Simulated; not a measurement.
Below is a relaxed structure of Hf2ZrSe6. The cell was found from a structure generator's guess, not taken from experiment.

The calculation used DFT PBE, scalar-relativistic, plane waves, PAW. Cutoff 420 eV, Γ-centred mesh, Gaussian smearing, no spin polarisation.

```
Zr Hf Se
1.0
     3.78137    0.00000    0.00000
    -1.89069    3.27477    0.00000
     0.00000    0.00000   20.99005
Zr Hf Se
1 2 6
Direct
  0.00000 0.00000 0.00000
  0.00000 0.00000 0.33210
  0.00000 0.00000 0.66790
  0.66667 0.33333 0.25718
  0.66667 0.33333 0.59299
  0.66667 0.33333 0.92421
  0.33333 0.66667 0.07580
  0.33333 0.66667 0.40701
  0.33333 0.66667 0.74282
```

Formation energies are uncorrected and refer to the elements' standard structures at the same level.

Question: What space group does it have?

Answer: P-3m1 (No. 164), with Zr and Hf ordered on cadmium iodide sites. Conventional cell: a = 3.781 Å, c = 20.990 Å. Around Zr lie 6 Se at 2.70 Å; Hf is surrounded by 6 Se at 2.69 Å; Se on its first site has 3 Hf at 2.69 Å; Se on its second site has 3 Hf at 2.69 Å; 1 more site not described.

Question: How far does it lie from the elements in energy?

Answer: −1.348 eV/atom. It lies below the elements, which doesn't yet make it stable against other compounds or structures.

Question: Is it a metal?

Answer: No, the gap on the 12×12×2 mesh is 0.43 eV.

The last run used a 12×12×2 mesh (in the run's order of axes) for its 9-atom cell and Gaussian smearing of 0.02 eV. Weakly bound directions are ill-defined at this level, which has no dispersion term. These runs have no spin–orbit coupling, which can matter for Hf. Kohn–Sham gaps at this level usually fall short of measured ones. The reference form of Se is held partly by dispersion forces, which this level lacks. Symmetry constrained the relaxation, so the result can be a saddle point.

Wall time of the runs with 9 atoms in the input, where recorded: PBE single point, 3.1 s; PBE cell relaxation, 35 s. They ran on 4 threads of Arm Neoverse V2. Launch command: `dft run input.yaml --threads 4 --pin off --max-ram 8192MiB --backend cpu --events-out ev --progress --plain --runs-dir out`. Each time covers all that its run computed. The hosts were shared with other jobs. The program was a development build.
